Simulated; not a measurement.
# 6 guesses for Zn2GeN and where they end

The calculation used DFT PBE, scalar-relativistic, plane waves, PAW. Settings: cutoff 420 eV, Γ-centred meshes spaced at most about 0.3 Å⁻¹, and about 0.25 Å⁻¹ or finer for metals (2π included), Gaussian smearing. No spin polarisation in the final relaxations.

Each guess was relaxed in cell and atoms at zero pressure, within the symmetry of its start. All energies are static (0 K, no zero-point motion). Coordination counts Ge or N atoms around Zn (for each partner element, those within 1.25 times its shortest distance or 1.15 times the sum of covalent radii, where it is the nearest in units of that sum or under 1.3; a plus sign parts groups by distance over the sum of covalent radii; the shortest distance is added where it exceeds 1.18 times the sum of covalent radii; a slash parts the counts of unlike sites).

| guess | made from | start group | V start (Å³/atom) | end group | V end (Å³/atom) | coordination at the end | gap on mesh (eV) | E over the lowest end (meV/atom) |
| --- | --- | --- | --- | --- | --- | --- | --- | --- |
| 1 | random cell | P-6m2 | 14.4 | ? | ? | ? | ? | ? |
| 2 | LiCuO2 type | C2/m | 12.9 | R-3m | 14.0 | Zn 6 | 0 | 0 |
| 3 | random cell | R-3m | 14.6 | R-3m | 16.3 | Zn 2 | 0 | 523 |
| 4 | EuTe2Pb type | P4/mmm | 15.9 | P4/mmm | 14.7 | Zn 2+4/4+2 | 0 | 579 |
| 5 | MnCrSb2 type | P-3m1 | 14.0 | P-3m1 | 14.3 | Zn 6 | 0 | 32 |
| 6 | TiInPd2 type | P4/mmm | 14.2 | P4/mmm | 13.5 | Zn 8 from 2.3 Å | 0 | 337 |

Guess 1 as it starts:

```
CELL_PARAMETERS angstrom
3.89308 0.00000 0.00000
-1.94654 3.37150 0.00000
0.00000 0.00000 4.39322
ATOMIC_POSITIONS crystal
Zn 0.66667 0.33333 0.50000
Zn 0.33333 0.66667 0.50000
Ge 0.33333 0.66667 0.00000
N 0.00000 0.00000 0.50000
```

Problem. Predict the end of this guess and its energy over the lowest end.

Solution. It ends in space group P-6m2 (No. 187), with a = 4.025 Å, c = 5.065 Å, 17.8 Å³/atom and no gap. It lies 0.77 eV/atom over the lowest end, above guess 4 and so the highest of the set. Counting Ge or N atoms around Zn, this end has Zn 3 from 2.3 Å/2+3 and the lowest (guess 2) has Zn 6.

```
CELL_PARAMETERS angstrom
4.02495 0.00000 0.00000
-2.01247 3.48571 0.00000
0.00000 0.00000 5.06548
ATOMIC_POSITIONS crystal
Zn 0.66667 0.33333 0.50000
Zn 0.33333 0.66667 0.50000
Ge 0.33333 0.66667 0.00000
N 0.00000 0.00000 0.50000
```

Energies over the elements count from the elements' standard structures at the same level (N₂ as a molecule), with no fitted energy shifts.

Problem. Is the lowest end bound against the elements?

Solution. No: its formation energy is +0.30 eV/atom. It can't be a ground state, since the elements alone are lower.

In R-3m at 14.0 Å³/atom, P-3m1, P4/mmm at 13.5 Å³/atom, R-3m at 16.3 Å³/atom, P4/mmm at 14.7 Å³/atom and others an odd number of electrons in the primitive cell allows no gap without spin; a larger cell or a magnetic state could open one. Cells relaxed within their symmetry can be saddle points. A lower structure may well exist outside this small set. Some candidate types were left out of the draw beforehand, so a known form may be missing.

Cost: 6 of the runs behind this (PBE cell relaxation; inputs of 4 atoms) took 1.8 to 16 min of wall time each (median 1.9 min), on one thread of Arm Neoverse V1. Launch command: `dft run input.yaml --threads 1 --pin off --max-ram 2560MiB --backend cpu --events-out ev --progress --plain --runs-dir out`. The hosts were shared, so the times are rough. The program was a development build.
